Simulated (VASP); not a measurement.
Here is a VASP 6.6.1 calculation.

The input INCAR:

```
SYSTEM = Sr3Ti2O7
PREC = Accurate
ENCUT = 520
EDIFF = 1E-6
ISMEAR = 0
SIGMA = 0.05
LREAL = .FALSE.
LASPH = .TRUE.
NELM = 120
ALGO = Normal
ISIF = 2
LWAVE = .FALSE.
LCHARG = .FALSE.
LDIPOL = .TRUE.
IDIPOL = 3
DIPOL = 0.5 0.5 0.500
IBRION = 2
NSW = 90
EDIFFG = -0.02
KPAR = 4
```

The input KPOINTS:

```
regular mesh
0
G
  9 9 1
  0 0 0
```

POSCAR

```
Sr3Ti2O7
1.0
    3.8601100000      0.0000000000      0.0000000000
    0.0000000000      3.8601100000      0.0000000000
    0.0000000000      0.0000000000     28.8516774200
Sr O Ti
3 7 2
Direct
    0.0000000000      0.0000000000      0.3662084700
    0.0000000000      0.0000000000      0.5000000000
    0.0000000000      0.0000000000      0.6337915300
    0.5000000000      0.5000000000      0.3662084700
    0.0000000000      0.5000000000      0.4331042400
    0.5000000000      0.0000000000      0.4331042400
    0.5000000000      0.5000000000      0.5000000000
    0.0000000000      0.5000000000      0.5668957600
    0.5000000000      0.0000000000      0.5668957600
    0.5000000000      0.5000000000      0.6337915300
    0.5000000000      0.5000000000      0.4331042400
    0.5000000000      0.5000000000      0.5668957600
```

Potentials or basis: VASP PAW LDA potentials, release 64 (Sr_sv, O, Ti_sv).

The run is started by

```bash
$ cat potpaw_LDA.64/Sr_sv/POTCAR potpaw_LDA.64/O/POTCAR potpaw_LDA.64/Ti_sv/POTCAR > POTCAR
$ mpirun -np 4 vasp_std > vasp.out
```

(1) What does it give for the band gap on the k mesh?

(2) Predict the energy gained by relaxing.

Answers

(1) 1.92 eV, indirect (least direct gap 2.10 eV).

(2) 30.4 meV/atom.

Cost: the LDA relaxation behind this (12 atoms in its input) took 18 min (wall time) on 4 MPI ranks of Intel Xeon Platinum 8488C (Sapphire Rapids). The host was shared with other jobs, which can slow a run.
